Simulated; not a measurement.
# BaThO3 (perovskite): a single-point run

Wanted: a converged single-point run for BaThO3 (perovskite), and a check of what comes out. The structure is shown as the input types it.

Program: an electronic-structure code. Level of theory: DFT PBE, scalar-relativistic, plane waves, PAW. These are calculated values, not measurements.

## 1. The system as given

It takes space group Pm-3m (No. 221, cubic). Conventional cell: a = 4.480 Å, b = 4.480 Å, c = 4.480 Å, α = 90.00°, β = 90.00°, γ = 90.00°. Around Ba (site symmetry m-3m) lie 12 O at 3.17 Å. Th (site symmetry m-3m) has 6 O at 2.24 Å as nearest neighbours. Around O (site symmetry 4/mmm) lie 2 Th at 2.24 Å and 4 Ba at 3.17 Å.

Coordinates:

```xyz
5
Lattice="4.4800 0.0000 0.0000 0.0000 4.4800 0.0000 0.0000 0.0000 4.4800" Properties=species:S:1:pos:R:3 pbc="T T T"
Ba    0.0000    0.0000    0.0000
Th    2.2400    2.2400    2.2400
O     0.0000    2.2400    2.2400
O     2.2400    2.2400    0.0000
O     2.2400    0.0000    2.2400
```

## 2. Input and run

Input file input.yaml:

```yaml
crystal:
  lattice:
    - [4.4800017937, 0.0, 0.0]
    - [0.0, 4.4800017937, 0.0]
    - [0.0, 0.0, 4.4800017937]
  atoms:
    - { symbol: Ba, position: [0.0, 0.0, 0.0] }
    - { symbol: Th, position: [0.5, 0.5, 0.5] }
    - { symbol: O, position: [0.0, 0.5, 0.5] }
    - { symbol: O, position: [0.5, 0.5, 0.0] }
    - { symbol: O, position: [0.5, 0.0, 0.5] }
basis:
  ecutwfc: 420
  ecutrho_ratio: 4
kpoints:
  mp_grid: { grid: [1, 1, 1] }
hamiltonian:
  xc: pbe
scf:
  occupations: { method: gaussian, width: 0.05 }
  max_iter: 75
output:
  forces: true
  stress: true
```

The run is started by

```console
$ dft run input.yaml --threads 8 --pin off --max-ram 12288MiB --backend cpu --events-out ev --progress --plain --runs-dir out
```

**Question.** How will this run end, and is anything wrong with its input?

The run converged and reported no error. It gives a pressure of 29 GPa, which is large; a structure far from rest gives such values too, whatever the setting.

The suspect setting: kpoints.mp_grid.grid is [1, 1, 1]. One k-point can't sample the Brillouin zone of so small a cell.

To check: set kpoints.mp_grid.grid to [6, 6, 6].

Of two timed runs behind this (inputs of 5 atoms), the shorter took 0.35 s of wall time and the longer 0.68 s, on 8 threads of Arm Neoverse V1. Among them: PBE single point, 0.68 s. The hosts were shared, so the times are rough. The program was a development build.
